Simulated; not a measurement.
Theory: DFT PBE, scalar-relativistic, plane waves, PAW. Settings: cutoff 420 eV, Γ-centred meshes spaced at most about 0.3 Å⁻¹ (2π included), Gaussian smearing. No spin polarisation in the final relaxations.

All energies are static (0 K, no zero-point motion). All come from trial cells, and lower structures may exist.

Question: Order these relaxed structures of GeBr2 by energy, lowest first, with the energy over the lowest of them.
A.

Space group P4/mmm (No. 123). a = 4.118 Å, b = 4.118 Å, c = 5.364 Å, α = 90.00°, β = 90.00°, γ = 90.00°
```
atom  site  symmetry       x       y       z
  Ge    1a     4/mmm  0.0000  0.0000  0.0000
  Br    1b     4/mmm  0.0000  0.0000  0.5000
  Br    1c     4/mmm  0.5000  0.5000  0.0000
```

B.

Space group Fm-3m (No. 225). a = 7.000 Å, b = 7.000 Å, c = 7.000 Å, α = 90.00°, β = 90.00°, γ = 90.00°
```
atom  site  symmetry       x       y       z
  Ge    4a      m-3m  0.0000  0.0000  0.0000
  Br    8c      -43m  0.2500  0.7500  0.7500
```

Answer: A (0 meV/atom), B (72 meV/atom). Forms: A P4/mmm; B fluorite type, Fm-3m. Counting Br atoms around Ge (those within 1.25 times the shortest such distance or 1.15 times the sum of covalent radii; the shortest distance is added where it is long for a bond): A has Ge 6; B has Ge 8 from 3.0 Å.

Cells relaxed within their symmetry can be saddle points. The part of the Crystallography Open Database at hand lists GeBr2 in space group No. 14, which no cell shown has. Some structure types and database cells were kept out of the candidates from the start, so a known form may be missing.

Timing: of two of the runs behind this (PBE cell relaxation; inputs of 3 atoms), the shorter needed 8.7 s of wall time and the longer 27 s, on one thread of Arm Neoverse V2. Launch command: `dft run input.yaml --threads 1 --pin off --max-ram 2048MiB --backend cpu --events-out ev --progress --plain --runs-dir out`. The hosts were shared, and the program was a development build.
